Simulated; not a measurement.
## Two states of LiCrO₂

```
O Cr Li
1.0
     5.55772    0.00000    0.00000
    -1.38943    0.80219    4.60264
     1.38943   -2.40656    0.00000
O Cr Li
4 2 2
Direct
  0.12085 0.72510 0.24170
  0.62085 0.72510 0.24170
  0.37915 0.27490 0.75830
  0.87915 0.27490 0.75830
  0.25000 0.50000 0.50000
  0.75000 0.50000 0.50000
  0.00000 0.00000 0.00000
  0.50000 0.00000 0.00000
```

Single point with r2SCAN, with U_eff = 4.62 eV on Cr d (all-electron-ortho-atomic projectors). Cutoff 500 eV, PAW datasets, 7×7×7 Γ-centred k mesh, fermi-dirac filling (width 0.0711 eV).

State A: Cr5 up, Cr6 down (collinear spin). State B: Cr5 up, Cr6 up (collinear spin).

Task: Which state is lower, and how do they differ?

Result: State A is lower by 8.8 meV an atom at zero smearing.

```tsv
state	free energy (meV/atom)	largest moment in a small sphere (μB)	net moment (μB/cell)	gap on mesh (eV)	pressure (GPa)	largest force (eV/Å)
A	0.0	2.36	0.00	4.93	38.9	2.06
B	8.8	2.39	6.00	4.40	40.0	1.90
```

Origin: a known structure type with other elements, at an estimated volume, so it need not be a known compound. Caveats: atoms or cell far from equilibrium; an odd or shifted mesh can miss the band edges, so this level's true gap may be smaller.

Of two timed runs behind this (inputs of 8 atoms), the shorter took 8.1 min of wall time and the longer 9.4 min, on one thread (processor not recorded). The program was a development build.
